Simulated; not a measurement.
Level of theory: DFT PBE, scalar-relativistic, plane waves, PAW. Settings: cutoff 420 eV, Γ-centred meshes spaced at most about 0.3 Å⁻¹, and about 0.25 Å⁻¹ or finer for metals (2π included), Gaussian smearing. No spin polarisation.

Temperature and zero-point effects are left out.

Two relaxed structures of TiAl3:

A.

Space group Pm-3m (No. 221). a = 3.980 Å, b = 3.980 Å, c = 3.980 Å, α = 90.00°, β = 90.00°, γ = 90.00°
```
atom  site  symmetry       x       y       z
  Ti    1b      m-3m  0.5000  0.5000  0.5000
  Al    3d    4/mm.m  0.0000  0.5000  0.0000
```

B.

Space group I4/mmm (No. 139). a = 3.899 Å, b = 3.899 Å, c = 16.662 Å, α = 90.00°, β = 90.00°, γ = 90.00°
| atom | site | symmetry | x | y | z |
| --- | --- | --- | --- | --- | --- |
| Ti | 4e | 4mm | 0.0000 | 0.0000 | 0.1190 |
| Al | 4c | mmm. | 0.0000 | 0.5000 | 0.0000 |
| Al | 4d | -4m2 | 0.0000 | 0.5000 | 0.2500 |
| Al | 4e | 4mm | 0.5000 | 0.5000 | 0.1249 |

Task: Which would you expect to be lower, and how large is the difference?

Result: B is lower, by 33 meV/atom. A has the Cu3Au (L1_2) type, space group Pm-3m (No. 221), 15.8 Å³/atom and no gap on its mesh; B has Ti and Al ordered on fcc sites, space group I4/mmm (No. 139), 15.8 Å³/atom and no gap. Counting all near atoms (those within 1.25 times the shortest distance at each site), A and B both have Ti 12, Al 12. Origin: A, reached from a Materials Project cell, among other starts; B, invented. Shaken at random and relaxed again, A came back. Checks on A: no imaginary mode on a 2×2×2 q mesh.

Cells without such a test can be saddle points.
